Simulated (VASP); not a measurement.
A run of VASP 6.6.1:

Contents of INCAR:

```
SYSTEM = GeSe
PREC     = Accurate       ! precision mode
ENCUT    = 600            ! plane-wave cutoff, eV
EDIFF    = 1E-7           ! SCF threshold, eV
ISMEAR   = 0              ! smearing method
SIGMA    = 0.1            ! smearing width, eV
LREAL    = .False.        ! projectors in reciprocal space
LASPH    = .True.         ! aspherical terms in the spheres
NELM     = 60             ! most SCF steps
ALGO     = Normal         ! electronic algorithm
ISIF     = 3              ! what is computed and relaxed
LWAVE    = .False.        ! write WAVECAR
LCHARG   = .False.        ! write CHGCAR
GGA      = PE             ! functional
IBRION   = 2              ! ionic algorithm
NSW      = 90             ! ionic steps
EDIFFG   = -0.04          ! ionic threshold
```

File KPOINTS:

```
Automatic mesh
0
Gamma
  6 6 6
  0 0 0
```

File POSCAR:

```
GeSe
1.0
    0.0000000000      2.8855966500      2.8855966500
    2.8855966500      0.0000000000      2.8855966500
    2.8855966500      2.8855966500      0.0000000000
Ge Se
1 1
Direct
    0.0000000000      0.0000000000      0.0000000000
    0.7500000000      0.7500000000      0.7500000000
```

Potentials or basis: VASP PAW PBE potentials, release 64 (Ge_d, Se).

Launch:

```console
$ cat potpaw_PBE.64/Ge_d/POTCAR potpaw_PBE.64/Se/POTCAR > POTCAR
$ mpirun -np 1 vasp_std > vasp.out
```

Hardware: 1 thread of Intel(R) Xeon(R) 6975P-C (Granite Rapids), with other jobs on the host.

Task: How long does it take, and how much memory?

Result: It took 32 s on 1 thread of Intel(R) Xeon(R) 6975P-C (Granite Rapids), with other jobs on the host, peak memory 0.21 GiB. Counts: scf iterations 42, k points 16, ion steps 4.
